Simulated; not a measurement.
Computed with DFT PBE, scalar-relativistic, plane waves, PAW. Settings: cutoff 420 eV, Γ-centred meshes spaced at most about 0.3 Å⁻¹, and about 0.25 Å⁻¹ or finer for metals (2π included), Gaussian smearing. No spin polarisation.

These are static total energies at zero pressure.

Two relaxed structures of Ge4S3:

A.

```cif
data_structure
_symmetry_space_group_name_H-M 'Pm-3m'
_symmetry_Int_Tables_number 221
_cell_length_a 5.3567
_cell_length_b 5.3567
_cell_length_c 5.3567
_cell_angle_alpha 90.000
_cell_angle_beta 90.000
_cell_angle_gamma 90.000
_cell_volume 153.71
loop_
_atom_site_label
_atom_site_type_symbol
_atom_site_symmetry_multiplicity
_atom_site_Wyckoff_symbol
_atom_site_fract_x
_atom_site_fract_y
_atom_site_fract_z
_atom_site_occupancy
Ge1 Ge 1 a 0.00000 0.00000 0.00000 1
Ge2 Ge 3 c 0.50000 0.00000 0.50000 1
S1 S 3 d 0.50000 0.00000 0.00000 1
```

B.

```cif
data_structure
_symmetry_space_group_name_H-M 'Pmm2'
_symmetry_Int_Tables_number 25
_cell_length_a 3.6346
_cell_length_b 3.9867
_cell_length_c 26.5172
_cell_angle_alpha 90.000
_cell_angle_beta 90.000
_cell_angle_gamma 90.000
_cell_volume 384.24
loop_
_atom_site_label
_atom_site_type_symbol
_atom_site_symmetry_multiplicity
_atom_site_Wyckoff_symbol
_atom_site_fract_x
_atom_site_fract_y
_atom_site_fract_z
_atom_site_occupancy
Ge1 Ge 1 d 0.50000 0.50000 0.45555 1
Ge2 Ge 1 a 0.00000 0.00000 0.33998 1
Ge3 Ge 1 b 0.00000 0.50000 0.39443 1
Ge4 Ge 1 d 0.50000 0.50000 0.69858 1
Ge5 Ge 1 a 0.00000 0.00000 0.81431 1
Ge6 Ge 1 c 0.50000 0.00000 0.75311 1
Ge7 Ge 1 d 0.50000 0.50000 0.11370 1
Ge8 Ge 1 c 0.50000 0.00000 0.05901 1
S1 S 1 c 0.50000 0.00000 0.50176 1
S2 S 1 c 0.50000 0.00000 0.28670 1
S3 S 1 b 0.00000 0.50000 0.64550 1
S4 S 1 b 0.00000 0.50000 0.86063 1
S5 S 1 b 0.00000 0.50000 0.16638 1
S6 S 1 a 0.00000 0.00000 0.00636 1
```

**Question.** Which is lower in energy, and by how much?

**Answer.** B is lower, by 125 meV/atom. A has space group Pm-3m (No. 221), 22.0 Å³/atom and no gap on its mesh; B has space group Pmm2 (No. 25), 27.4 Å³/atom and no gap. Counting S atoms around Ge (those within 1.25 times the shortest such distance or 1.15 times the sum of covalent radii; the shortest distance is added where it is long for a bond; a slash parts the counts of unlike sites), A has Ge 4 from 2.7 Å/6 from 2.7 Å and B has Ge 2/8 from 3.9 Å. B holds Ge–Ge nets (shortest 2.44 Å); in A the shortest Ge–Ge distance is 3.79 Å. In A, Ge on a site of symmetry m-3m has 6 S at 2.68 Å; Ge on a site of symmetry 4/mmm has 4 S at 2.68 Å; S is surrounded by 6 Ge at 2.68 Å. In B, Ge on its first site has 2 S at 2.34 Å and 2 Ge at 2.44 Å; Ge on its second site has 2 S at 2.30 Å and 2 Ge at 2.46 Å; S on its first site is surrounded by 2 Ge at 2.34 Å; 11 more sites not described. Both come from invented guesses.

No dispersion correction is applied, so the spacing and binding between layers, chains or molecules are poorly described (Pmm2), and this can change margins and order among such cells. Cells relaxed within their symmetry can be saddle points.

The preference for B probably comes from how each structure handles a composition too germanium-rich for simple Ge(II) sulfide. With sulfur counted as sulfide, A has no Ge–Ge bonds to take up the surplus electrons. After the Ge 4s pairs are filled, some electrons must enter Ge 4p–S 3p antibonding bands, consistent with the missing gap and the long Ge–S contacts of 2.68 Å. Its high-symmetry sites also prevent the lone pairs from becoming stereochemically active.

B instead places these electrons in Ge–Ge bonds. Its coordinates describe slabs of four-bonded germanium capped by two-bonded sulfur, and the S contacts from 3.9 Å belong to germanium bonded only to germanium. Such a network is formally electron-precise, so its missing gap doesn't indicate unsatisfied valences; it may reflect PBE's gap underestimation or band overlap between the different slabs. B's lower energy doesn't establish Ge4S3 as a stable compound, since separation into GeS and elemental germanium remains untested.
